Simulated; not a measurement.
An input:

```yaml
crystal:
  lattice:
    - [-1.5520088194, 1.5520088194, 1.5520088194]
    - [1.5520088194, -1.5520088194, 1.5520088194]
    - [1.5520088194, 1.5520088194, -1.5520088194]
  atoms:
    - { symbol: Os, position: [0.0, 0.0, 0.0] }
hamiltonian:
  xc: rpbe
  pseudopotentials:
    kind: paw
    paw:
      Os: "pseudopotentials/Os.paw"
basis:
  ecutwfc: 420
  fft_grid_basis: typed
kpoints:
  mp_grid: { grid: [23, 23, 23], shift: [0, 0, 0] }
magnetization:
  spin_polarized: false
scf:
  occupations: { method: fermi_dirac, width: 0.1 }
```

and its output:

```
Engine: dft, x86_64-unknown-linux-gnu
Pseudopotentials: kind: paw
Pseudopotential: Os, paw, valence charge 16, recommended cutoff 420 eV (normal) 
Functional definition: RPBE
  parameter kappa = 0.804
  parameter beta = 0.06672455060314922
  exchange = rpbe_x(kappa = kappa, mu = beta*pi^2/3)
  correlation = pbe_c(beta = beta)
Crystal: 1 atoms, lattice volume = 14.953 Å³
Basis set: ecut = 420 eV, 321 PW (Γ)
Bands: 12, of which v1, the nominal top of the filled ones, is band 8 counted from 1 (7 counted from 0)
Symmetry: 48 space group operations
Space group: Im-3m (ITA 229), of the structure as read, at distance tolerance 2.5e-5 Å
k-points: 364 of 12167
Non-local potential: Os, projectors of the file, l = 0: 3, l = 1: 2, l = 2: 2, l = 3: 1
PAW form: soft (Blöchl's): semilocal exchange-correlation on the pseudo side does not see the compensation charge
PAW frozen core: Os, regenerated for the run's functional, and the local potential with it (the file was generated under x = pbe(κ = 0.804, μ = 0.2195149727645171), c = pbe(β = 0.06672455060314922))
PAW one-centre angular grid: Os, 590 points (default); XC on 64 Gauss nodes
Initial density: superposition of atomic densities (neutral atoms: chi_scale 0, normalization atom), corrected by the library's trained network
Initial wavefunctions: pseudopotential atomic-orbital guess
Functional: x = rpbe, c = pbe(β = 0.06672455060314922)
SCF iter   1: F=—  HF=-11396.861972 eV  |F-HF|=—  |Δ(HF+E_count)|=         —  Δρ=5.02e-3  dr2=1.56e-3  ethr=1.77e-3  ⟨swp⟩=5.0  Hψ=21921  notcnv=0
SCF iter   2: F=—  HF=-11396.861849 eV  |F-HF|=—  |Δ(HF+E_count)|=   1.23e-4  Δρ=2.36e-3  dr2=1.63e-4  ethr=9.76e-6  ⟨swp⟩=2.4  Hψ=9189  notcnv=0
SCF iter   3: F=—  HF=-11396.862144 eV  |F-HF|=—  |Δ(HF+E_count)|=   2.95e-4  Δρ=7.73e-4  dr2=1.63e-5  ethr=1.02e-6  ⟨swp⟩=2.1  Hψ=5831  notcnv=0
SCF iter   4: F=—  HF=-11396.862178 eV  |F-HF|=—  |Δ(HF+E_count)|=   3.40e-5  Δρ=3.78e-5  dr2=5.39e-8  ethr=1.02e-7  ⟨swp⟩=2.0  Hψ=5837  notcnv=0
iter 5 did not close the SCF: its close was put off for the readings that it lacked (scf_convergence_deferred on its scf_iter line)
SCF iter   5: F=-11396.862178 eV  HF=-11396.862178 eV  |F-HF|=1.27e-11  |Δ(HF+E_count)|=   7.17e-8  Δρ=1.86e-6  dr2=1.42e-10  ethr=3.37e-10  ⟨swp⟩=2.2  Hψ=6596  notcnv=0
SCF iter   6: F=-11396.862178 eV  HF=-11396.862178 eV  |F-HF|=3.64e-12  |Δ(HF+E_count)|=  6.37e-11  Δρ=1.95e-7  dr2=2.21e-12  ethr=1.00e-12  ⟨swp⟩=1.0  Hψ=12518  notcnv=0
SCF 1 converged in 6 iterations: F = -11396.862178 eV  dr2 = 2.21e-12
SCF converged after 6 iterations
Free energy (F): -11396.862178 eV
Harris-Foulkes:  -11396.862178 eV  (|F-HF|=3.64e-12)
Internal energy: -11396.813260 eV  (E = F + TS)
E sigma→0 (E₀):  -11396.837719 eV
Entropy (-TS):   -0.048918 eV (-48.918 meV/atom)
Fermi energy:    24.361035 eV
--- Per-component energies (eV) ---
  E_band       = -90.131648
  E_kinetic    = 561.740076
  E_local      = -849.773088  (includes V_loc(G=0)·N_el)
  E_nonlocal   = -3.033593
  E_hartree    = 346.252751
  E_xc         = -266.344371
  E_vxc        = -283.104649  (∫ρ·V_xc dr)
  E_paw        = -9024.667338  (= ΣΔE_a)
  E_vpaw       = -208.465784  (= ΣTr[D̂ρ^β])
  E_aug_tail   = -0.000076  (compensation charges beyond the density's cutoff)
  E_ewald      = -2160.963864
  E_core_change = -0.023758  (= ΣΔE_core)
  E_smearing   = -0.048918  (= −TS)
  E_closure    = 0.000000  (closes the sum)
  Σ components = -11396.862178   (vs F -11396.862178, Δ=0.00e0)
```

The run behind this needed 3.6 s of wall time on 2 threads (processor not recorded). The program was a development build.
